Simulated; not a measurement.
Consider a crystal of Mg3BeTe4 in space group P3m1 (No. 156), with Mg on 1c, 1c and 1c; Be on 1a; Te on 1a, 1b, 1b and 1a. This trial cell of Mg3BeTe4 was written down by chemical analogy.

Computed with DFT PBE, scalar-relativistic, plane waves, PAW. Cutoff 420 eV, Γ-centred mesh, Gaussian smearing, no spin polarisation.

Energies over the elements count from the elements' standard structures at the same level, with no fitted energy shifts.

**Question.** Predict the relaxed structure.

**Answer.**

Space group P3m1 (No. 156). a = 4.208 Å, b = 4.208 Å, c = 13.776 Å, α = 90.00°, β = 90.00°, γ = 120.00°
```csv
atom,site,symmetry,x,y,z
Mg,1c,3m.,0.6667,0.3333,0.1358
Mg,1c,3m.,0.6667,0.3333,0.6426
Mg,1c,3m.,0.6667,0.3333,0.3882
Be,1a,3m.,0.0000,0.0000,0.9138
Te,1a,3m.,0.0000,0.0000,0.7443
Te,1b,3m.,0.3333,0.6667,0.9825
Te,1b,3m.,0.3333,0.6667,0.4999
Te,1a,3m.,0.0000,0.0000,0.2468
```

Around Mg on its first site lie 3 Te at 2.87 Å, 3 Te at 3.22 Å and 1 Mg at 3.48 Å; Mg on its second site is surrounded by 3 Te at 2.80 Å, 3 Te at 3.13 Å and 1 Mg at 3.50 Å; Be has 1 Te at 2.34 Å and 3 Te at 2.61 Å; Te on its first site has 1 Be at 2.34 Å and 3 Mg at 2.80 Å; 4 more sites not described. Another local minimum with the same sites may exist.

**Question.** And its energy and gap?

**Answer.** The formation energy is −0.626 eV/atom and the gap on the 12×12×4 mesh of the 8-atom cell is 0.56 eV.

The last run used Gaussian smearing of 0.02 eV. These runs have no spin–orbit coupling, which can matter for Te. Kohn–Sham gaps at this level usually fall short of measured ones. The missing spin–orbit coupling can work the other way here. The reference form of Te is held partly by dispersion forces, which this level lacks. A structure relaxed within its symmetry needn't be a true minimum. Another cell of the same search, in Pmn2_1, lies 102 meV/atom lower, so this cell isn't the stable form at this level.

Time and hardware: 4 of the runs behind this (PBE cell relaxation; inputs of 8 to 16 atoms) took 25 s to 5.8 min of wall time each, on one thread of Intel Xeon 6975P-C (Granite Rapids). Launch command: `dft run input.yaml --threads 1 --pin off --max-ram 2560MiB --backend cpu --events-out ev --progress --plain --runs-dir out`. The hosts were shared with other jobs. The program was a development build.
